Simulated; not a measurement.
Runs of the program on TiAs. The structure is cubic, space group Pm-3m (No. 221). The conventional cell has a = 3.195 Å, b = 3.195 Å, c = 3.195 Å, α = 90.00°, β = 90.00°, γ = 90.00°. Ti (site symmetry m-3m) is surrounded by 8 As at 2.77 Å. As (site symmetry m-3m) has 8 Ti at 2.77 Å as nearest neighbours. The cell was built by a generator and needn't be a form met in nature.

```csv
task,level,spin,cell,k mesh,points for each segment of the path,mesh quality,gap on the mesh (eV),pressure (GPa),relaxed volume (Å³/atom)
band structure,RPBE,off,as given,8 × 8 × 8,14,not flagged,none,(b),-
band structure,PBEsol,"SOC, no magnetisation",as given,6 × 6 × 6,14,not flagged,none,-4.5,-
relaxation of cell and atoms,PBE0,off,relaxed,4 × 4 × 4,-,coarse,none,0.0,15.87
relaxation of cell and atoms,PBEsol,off,relaxed,8 × 8 × 8,-,not flagged,none,0.0,15.61
band structure,PBEsol,off,as given,8 × 8 × 8,14,not flagged,none,(a),-
```

Alike in all rows: potentials or basis built-in PAW; cutoff (eV) 420; smearing fermi-dirac 0.05 eV.

Task: Estimate the missing entries.

Result: (a) -5.2; (b) 2.7.

Caveats: some runs use coarse meshes; the PAW data sets come from PBE, with cores solved anew for the run's functional, which leaves a small shift of forces and pressure; the plane-wave basis is chosen anew once the cell has moved, so the energies of steps on either side of that aren't comparable (some runs).

A k mesh can miss the band edges, and rows without SOC leave out spin-orbit coupling on As.

A gap of «none» marks a metal or a gap under the smearing width.

Runs at the PBE level aren't shown here.

Wall time of the runs with 2 atoms in the input: RPBE band structure, 2.2 s; PBEsol band structure, 4.7 s; PBEsol cell relaxation, 7.7 s; PBEsol band structure with spin-orbit coupling, 10 s; PBE0 cell relaxation, 85 s. They ran on 2 threads of Intel Xeon at 2.7 GHz. Launch command: `dft run input.yaml --threads 2 --pin off --max-ram 5632MiB --backend cpu --events-out ev --progress --plain --runs-dir out`. Each time covers all that its run computed. The hosts were shared with other jobs. The program was a development build.
